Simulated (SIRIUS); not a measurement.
Wanted: the native input for a SIRIUS 7.10.0 run.

```
Task                                        : single point
Functional                                  : PBE
Potentials or basis                         : PseudoDojo 0.4 PBE stringent (scalar relativistic)
Cutoff                                      : 1472 eV
Density cutoff                              : 5886 eV
k mesh                                      : 3 × 3 × 2
Occupations                                 : fermi-dirac, width 0.05 eV
Spin                                        : no spin polarisation
Libxc names                                 : ["XC_GGA_X_PBE", "XC_GGA_C_PBE"]
Energy tol                                  : 1e-08 Ha
Density tol                                 : 1e-06
Mixer                                       : anderson
Mixing beta                                 : 0.7
Max scf                                     : 100
Radial cutoff for the potentials' integrals : 6.5 bohr
```

Crystal: NbTe2.

```xyz
3
Lattice="3.5887 -2.2000 0.0000 3.5887 2.2000 0.0000 -0.0035 0.0000 5.0608" Properties=species:S:1:pos:R:3 pbc="T T T"
Nb    0.0000    0.0000    0.0000
Te    4.9363    0.0000    1.4621
Te    2.2376    0.0000    3.5988
```

The cell was built by a generator and isn't the measured one.

These files were run (other wordings do the same):

sirius.json

```json
{
  "control": {
    "processing_unit": "cpu",
    "verbosity": 2,
    "num_bands_to_print": 42,
    "print_forces": true,
    "print_stress": true
  },
  "parameters": {
    "electronic_structure_method": "pseudopotential",
    "xc_functionals": ["XC_GGA_X_PBE", "XC_GGA_C_PBE"],
    "gk_cutoff": 10.4,
    "pw_cutoff": 20.8,
    "ngridk": [3, 3, 2],
    "shiftk": [0, 0, 0],
    "smearing": "fermi_dirac",
    "smearing_width": 0.0018374661,
    "num_bands": 42,
    "num_mag_dims": 0,
    "num_dft_iter": 100,
    "energy_tol": 1e-08,
    "density_tol": 1e-06
  },
  "iterative_solver": {
    "type": "davidson",
    "min_tolerance": 1e-09,
    "tolerance_scale": [0.1, 0.25]
  },
  "mixer": {
    "type": "anderson",
    "beta": 0.7,
    "max_history": 8
  },
  "settings": {
    "tol_ne": 1e-10,
    "pseudo_grid_cutoff": 6.5
  },
  "unit_cell": {
    "lattice_vectors": [
      [6.781681818603, -4.157305860254, 0.0],
      [6.781681818603, 4.157305860254, 0.0],
      [-0.006676648063, 0.0, 9.563593491421]
    ],
    "atom_coordinate_units": "lattice",
    "atom_types": ["Nb", "Te"],
    "atom_files": {
      "Te": "Te.json",
      "Nb": "Nb.json"
    },
    "atoms": {
      "Nb": [
        [0.0, 0.0, 0.0]
      ],
      "Te": [
        [0.6879, 0.6879, 0.2889],
        [0.3121, 0.3121, 0.7111]
      ]
    }
  }
}
```

Potentials or basis: PseudoDojo 0.4 PBE stringent (scalar relativistic).

Launch:

```console
$ upf_to_json Te.upf
$ upf_to_json Nb.upf
$ OMP_NUM_THREADS=1 sirius.scf --input=sirius.json --output=out.json --task=0
```

Results of the run:

| Property | Result |
| --- | --- |
| Pressure | 3.7 GPa |
| Largest force | 1.394 eV/Å |
| Band gap on the k mesh | none (metal or under the smearing width) |

Caveat: the k mesh is coarse (spacing up to 0.62 Å⁻¹), so the values aren't converged; forces of over 1 eV/Å show positions far from the minimum, so gaps and moduli don't describe the material at rest.

It took 110 s on 1 thread of Arm Neoverse V2 (shared host), peak memory 0.57 GiB.
